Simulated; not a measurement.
Level: r2SCAN, no spin polarisation; 500 eV; 6×6×5 Γ-centred mesh; fermi-dirac occupations (width 0.1 eV); the program, fixed geometry. The cell carries a charge of +1 e on a uniform background.

Computed maps in the lattice plane spanned by a (left to right, 6.09 Å, 18 points from zero) and b (bottom to top, 6.09 Å, 18 points from zero), 60° apart, at height 0.260 along c. The fields are smooth PAW ones with compensation charges, not the true ones near nuclei.

Valence density. Digits on a logarithmic scale: 0 up to 0.03 e/Å³, each further digit a factor of 1.6, 9 from 1.3 e/Å³ up:
```
000135665310000000
111012343321000011
443100012344310023
676420002466642135
999742001468864246
999974100368886336
899996310146886435
699997421124666423
368997543333344311
135787655665322100
124577777898641000
134567778999963000
246777777999995200
247999876799996310
147999975579997410
136999985446776410
014799996323444310
001469986311122110
```

ELF. Ten even steps from '0' (0.01) to '9' (0.87):
```
000037886100000000
000002431000000000
432000000024200023
888620000378850047
999972000589983038
987995100289997018
982797200048998206
897687200002788401
378886201310035200
013676423786100000
000246546899830000
122245667878984000
257766656862897200
279988744687798300
069976862279998400
028972783027998300
003898897102576100
000489998300122000
```

Question: The cell is K2SeO3. Which atoms lie within 0.2 Å of this plane, and where (fractions of a and b)?

Answer: O at (0.27, 0.11), O at (0.62, 0.27), O at (0.11, 0.62). The whole cell:
```xyz
12
Lattice="3.0447 5.2735 0.0000 -3.0447 5.2735 0.0000 0.0000 0.0000 6.8555" Properties=species:S:1:pos:R:3 pbc="T T T"
K     0.0000    0.0000    0.0000
O     0.4762    2.0124    1.7790
O     1.0638    4.6797    1.7790
O    -1.5400    3.8549    1.7790
O    -0.4762    8.5347    5.0765
O    -1.0638    5.8673    5.0765
O     1.5400    6.6921    5.0765
K    -0.0003    3.5159    4.2819
K     0.0003    7.0312    2.5735
Se   -0.0003    3.5159    0.9891
Se    0.0003    7.0312    5.8664
K     0.0000    0.0000    3.4277
```

Origin: a known structure type with other elements, at an estimated volume, so it need not be a known compound. Caveats: many states at the Fermi level without spin polarisation, so a magnetic state may lie lower; atoms or cell far from equilibrium; charged cell with a uniform background.

Time and hardware: the run behind this (12 atoms in its input) needed 2.2 min (wall time) on one thread of Arm Neoverse V1, with a peak memory of 1.3 GiB. The command was `dft run input.yaml --threads 1 --pin off --max-ram 2560MiB --backend cpu --events-out ev --progress --plain --runs-dir out`. The host was shared with other jobs. The program was a development build.
